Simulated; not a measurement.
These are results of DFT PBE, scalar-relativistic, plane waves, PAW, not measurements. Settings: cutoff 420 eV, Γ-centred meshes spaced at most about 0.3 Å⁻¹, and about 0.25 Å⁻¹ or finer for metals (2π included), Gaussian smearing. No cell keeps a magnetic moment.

Each guess is relaxed in cell and atoms at zero pressure, on a coarse mesh first where it starts far from rest and then on a converged one. The steps can't lower the symmetry of the start, but it can rise. Energies are static (0 K, no zero-point motion).

Two unrelaxed guesses for B2N3O:

Guess 1.

Space group P-3m1 (No. 164). a = 3.555 Å, b = 3.555 Å, c = 6.136 Å, α = 90.00°, β = 90.00°, γ = 120.00°
| atom | site | symmetry | x | y | z |
| --- | --- | --- | --- | --- | --- |
| B | 2c | 3m. | 0.0000 | 0.0000 | 0.7635 |
| N | 2d | 3m. | 0.3333 | 0.6667 | 0.0739 |
| N | 1b | -3m. | 0.0000 | 0.0000 | 0.5000 |
| O | 1a | -3m. | 0.0000 | 0.0000 | 0.0000 |

Guess 2.

Space group P-4m2 (No. 115). a = 3.130 Å, b = 3.130 Å, c = 5.743 Å, α = 90.00°, β = 90.00°, γ = 90.00°
```csv
atom,site,symmetry,x,y,z
B,2e,2mm.,0.0000,0.0000,0.3601
N,2g,2mm.,0.0000,0.5000,0.8080
N,1a,-4m2,0.0000,0.0000,0.0000
O,1b,-4m2,0.5000,0.5000,0.0000
```

**Question.** Do they relax into the same structure? If not, which is lower?

**Answer.** No. Guess 2 ends lower, by 0.56 eV/atom. Guess 1: P-3m1 at 11.2 Å³/atom → P6/mmm at 11.7 Å³/atom; Guess 2: P-4m2 at 9.4 Å³/atom → P-4m2 at 12.1 Å³/atom. Counting B or N atoms around O (for each partner element, those within 1.25 times its shortest distance or 1.15 times the sum of covalent radii, where it is the nearest in units of that sum or under 1.3; the shortest distance is added where it is long for a bond), the end of guess 1 has O 2 and the end of guess 2 has O 4 from 1.9 Å. End of guess 1. Conventional cell: a = 3.953 Å, c = 5.197 Å. B has 1 O at 1.30 Å, 1 N at 1.30 Å, 2 B at 2.60 Å and 6 N at 2.63 Å; N on a site of symmetry -6m2 is surrounded by 3 N at 2.28 Å, 3 O at 2.28 Å and 6 B at 2.63 Å (long contacts); O has 2 B at 1.30 Å and 6 N at 2.28 Å; 1 more site not described. End of guess 2. Conventional cell: a = 2.630 Å, c = 10.516 Å. B is surrounded by 2 N at 1.32 Å; around N on a site of symmetry 2mm lie 2 B at 1.32 Å; around O lie 4 N at 1.86 Å; 1 more site not described.

Ends held by symmetry can be saddle points. Neither end is the lowest form computed: that has space group R-3m (No. 166) and lies 0.59 eV/atom below the better end. Even the lowest of the cells shown lies +0.73 eV/atom against the elements. Weakly bound directions are ill-defined at this level, which has no dispersion term (P-4m2, P6/mmm), and this can change margins and order among such cells. Some types were kept out of the candidates beforehand, so the set may lack a known form.
